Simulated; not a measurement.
Cu Kα1 powder pattern (kinematic, no thermal factors).
2θ (°) (relative intensity): 17.45 (100), 28.54 (12), 33.64 (72), 46.01 (46), 50.54 (29), 53.88 (23), 59.06 (2), 62.09 (9), 62.32 (16), 63.16 (1), 70.73 (10), 81.40 (1), 81.81 (5), 84.05 (7), 84.26 (6)

The pattern is computed from a structure relaxed with DFT PBE, scalar-relativistic, plane waves, PAW. No spin polarisation. Its elements are Ca, F.

Give the structure.

CaF2.
Space group P-3m1 (No. 164). a = 3.609 Å, b = 3.609 Å, c = 5.079 Å, α = 90.00°, β = 90.00°, γ = 120.00°
```json
{"atom": "Ca", "site": "1a", "symmetry": "-3m.", "x": "0.0000", "y": "0.0000", "z": "0.0000"}
{"atom": "F", "site": "2d", "symmetry": "3m.", "x": "0.3333", "y": "0.6667", "z": "0.1886"}
```

A pattern alone doesn't exclude other cells with like lines; this is the one computed.

It was reached by relaxing an invented guess, and it needn't be the stable form of this composition. No dispersion correction is applied, so the spacing between layers, chains or molecules is poorly fixed.

Wall-clock times with 3 atoms in the input, where recorded: PBE single point, 25 s; PBE cell relaxation, 39 s. They ran on one thread of Arm Neoverse V2. The times give a sense of scale, and aren't a controlled comparison. The hosts were shared with other jobs. The program was a development build.
